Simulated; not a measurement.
# CaSi: from a trial structure to a relaxed crystal

Method: DFT PBE, scalar-relativistic, plane waves, PAW.

The start puts CaSi on the caesium chloride structure type (Pm-3m, No. 221), with Ca in place of Cs, Si in place of Cl, at a guessed volume.

Input of the last, converged step (default PAW datasets):

```yaml
crystal:
  lattice:
    - [3.6625238366, 0.0, 0.0]
    - [0.0, 3.6625238366, 0.0]
    - [0.0, 0.0, 3.6625238366]
  atoms:
    - { symbol: Ca, position: [0.0, 0.0, 0.0] }
    - { symbol: Si, position: [0.5, 0.5, 0.5] }
basis:
  ecutwfc: 420
kpoints:
  mp_grid: { grid: [16, 16, 16] }
hamiltonian:
  xc: pbe
scf:
  occupations: { method: gaussian, width: 0.1 }
output:
  forces: true
  stress: true
  eigenvalues: true
relax:
  adjacent_minimum: "off"
  f_tol: 0.01
  max_steps: 80
  cell: { stress_tol: 0.05 }
```

Launched as:

```bash
dft run input.yaml --threads 1 --pin off --max-ram 2560MiB --backend cpu --events-out ev --progress --plain --runs-dir out
```

Time: 29 s on 1 thread of Intel(R) Xeon(R) Platinum 8259CL CPU @ 2.50GHz (Skylake/Cascade Lake), on a shared host, peak memory 0.42 GiB.

The program printed at the end:

```
SCF converged after 6 iterations
Free energy (F): -2453.113867 eV
Harris-Foulkes:  -2453.113867 eV  (|F-HF|=1.82e-12)
Internal energy: -2453.108923 eV  (E = F + TS)
E sigma→0 (E₀):  -2453.111395 eV
Entropy (-TS):   -0.004944 eV (-2.472 meV/atom)
Fermi energy:    7.638775 eV
--- Per-component energies (eV) ---
  E_band       = -126.538382
  E_kinetic    = 316.905309
  E_local      = -767.499927  (includes V_loc(G=0)·N_el)
  E_nonlocal   = 89.604757
  E_hartree    = 259.239094
  E_xc         = -192.154739
  E_vxc        = -217.530307  (∫ρ·V_xc dr)
  E_paw        = -1370.586239  (= ΣΔE_a)
  E_vpaw       = -66.496434  (= ΣTr[D̂ρ^β])
  E_aug_tail   = 0.000002  (compensation charges beyond the density's cutoff)
  E_ewald      = -788.617179
  E_smearing   = -0.004944  (= −TS)
  E_closure    = 0.000000  (closes the sum)
  Σ components = -2453.113867   (vs F -2453.113867, Δ=0.00e0)
--- Forces (eV/Å), atoms counted from 1 ---
  atom   1  Ca     0.00000000     0.00000000     0.00000000
  atom   2  Si     0.00000000     0.00000000     0.00000000
  max |Σ_I F_I| component: 8.22e-32 eV/Å
--- Stress (GPa, compression-positive) ---
        0.006482       0.000000       0.000000
        0.000000       0.006482       0.000000
        0.000000       0.000000       0.006482
  P = ⅓ Tr σ = 0.0065 GPa (0.065 kbar)
--- Relaxed structure (3 steps of the walk, 3 accepted, 1 SCFs on fresh bases) ---
  F+E_penalty+E_count = -2453.11386671 eV   max|allowed force component| = 9.039e-32 eV/Å   (the final SCF, on the basis selected at the relaxed cell)
  cell:  # Å, volume = 46.2889 Å³
    - [3.590533, 0.000000, 0.000000]
    - [0.000000, 3.590533, 0.000000]
    - [0.000000, 0.000000, 3.590533]
  atoms:
    - { symbol: Ca, position: [0.000000, 0.000000, 0.000000] }
    - { symbol: Si, position: [0.5, 0.5, 0.5] }
```

Absolute energies hang on the potentials; compare differences alone.

The result has space group Pm-3m (No. 221). Around Ca lie 8 Si at 3.11 Å and 6 Ca at 3.59 Å; around Si lie 8 Ca at 3.11 Å and 6 Si at 3.59 Å.

Against the elements it lies at -0.22 eV/atom. Formation energies are uncorrected and refer to the elements' standard structures at the same level.

For metals, differences of a few meV/atom aren't resolved.

Symmetry constrained the relaxation, so the result can be a saddle point.